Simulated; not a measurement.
Level of theory: DFT PBE, scalar-relativistic, plane waves, PAW. Cutoff 420 eV, Γ-centred meshes of about 0.25 Å⁻¹ or finer for metals and 0.3 Å⁻¹ for insulators (2π included), Gaussian smearing. No spin polarisation.

Relaxed forms of Ca2ZrSe4:

Cell 1.

Space group Cmmm (No. 65). a = 8.518 Å, b = 11.709 Å, c = 4.009 Å, α = 90.00°, β = 90.00°, γ = 90.00°
```json
{"atom": "Ca", "site": "4f", "symmetry": "..2/m", "x": "0.2500", "y": "0.7500", "z": "0.5000"}
{"atom": "Zr", "site": "2a", "symmetry": "mmm", "x": "0.0000", "y": "0.0000", "z": "0.0000"}
{"atom": "Se", "site": "4i", "symmetry": "m2m", "x": "0.5000", "y": "0.7329", "z": "0.0000"}
{"atom": "Se", "site": "4h", "symmetry": "2mm", "x": "0.2200", "y": "0.0000", "z": "0.5000"}
```

Cell 2.

Space group I4/mmm (No. 139). a = 5.182 Å, b = 5.182 Å, c = 14.921 Å, α = 90.00°, β = 90.00°, γ = 90.00°
| atom | site | symmetry | x | y | z |
| --- | --- | --- | --- | --- | --- |
| Ca | 4e | 4mm | 0.5000 | 0.5000 | 0.1361 |
| Zr | 2a | 4/mmm | 0.0000 | 0.0000 | 0.0000 |
| Se | 4c | mmm. | 0.0000 | 0.5000 | 0.0000 |
| Se | 4e | 4mm | 0.5000 | 0.5000 | 0.3221 |

Problem. How do gap and energy differ between these forms?

Solution. Gaps on the mesh: 1.05 eV for cell 1, none for cell 2. Lowest in energy is cell 1; cell 2 lies 273 meV/atom higher. The lowest form also has the widest gap. Counting Se atoms around Ca and Zr (those within 1.25 times the shortest such distance or 1.15 times the sum of covalent radii; a plus sign parts nearer from farther groups): cell 1 (Cmmm, 28.6 Å³/atom) has Ca 6, Zr 6; cell 2 (I4/mmm, 28.6 Å³/atom) has Ca 1+4, Zr 6.

Gaps are read on each cell's k mesh and can be smaller between its points; Kohn–Sham gaps at this level usually fall short of measured ones, and a small gap can close altogether. The zero gap of I4/mmm may come from the functional, which often closes small gaps. Trial moments fell under 0.15 μB along the way in I4/mmm; another start might hold them. With atoms moved at random, cell 1 came back. Cell 2 had no clear such test and can be a saddle point. Some structure types and database cells were kept out of the candidates from the start, so a known form may be missing.

Wall time of the runs, where recorded: PBE single point (7 atoms), 87 s on one thread; PBE cell relaxation (2 runs, 7 atoms), 2.3 to 4.4 min each on one thread; PBE phonon run, 19 min on 3 threads. They ran on Arm Neoverse V1. Launch command of the longest: `dft run input.yaml --threads 3 --pin off --max-ram 7680MiB --backend cpu --events-out ev --progress --plain --runs-dir out`. This isn't a like-for-like benchmark. The hosts were shared, so the times are rough. The program was a development build.
